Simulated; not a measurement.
```yaml
crystal:
  lattice:
    - [2.0938692187, -5.5331242869, 0.0]
    - [2.0938692187, 5.5331242869, 0.0]
    - [0.0, 0.0, 4.1264311392]
  atoms:
    - { symbol: Th, position: [0.85475, 0.14525, 0.25] }
    - { symbol: Th, position: [0.14525, 0.85475, 0.75] }
    - { symbol: P, position: [0.564, 0.436, 0.25] }
    - { symbol: P, position: [0.436, 0.564, 0.75] }
basis:
  ecutwfc: 420
  ecutrho_ratio: 4
kpoints:
  mp_grid: { grid: [6, 6, 6] }
hamiltonian:
  xc: pbe
scf:
  occupations: { method: gaussian, width: 0.05 }
output:
  forces: true
  stress: true
  eigenvalues: true
```

What does this input ask for?

It asks for a single-point calculation of ThP with PBE (scalar-relativistic), a cutoff of 420 eV (density cutoff 4 times that), a Γ-centred 6×6×6 mesh and Gaussian smearing of 0.05 eV, without spin polarisation. Forces, stress and eigenvalues are wanted.

How large is the problem?

34 valence electrons, 1829 plane waves at Γ, 8 symmetry operations and 52 irreducible k-points; it took 7 SCF iterations in all.

The start was a prototype's sites filled with these elements. The Crystallography Open Database lists the compound in space group Fm-3m (rock salt), so this is a trial structure.

The PBE single point behind this (4 atoms in its input) took 6.8 s (wall time) on 2 threads (processor not recorded). The program was a development build.
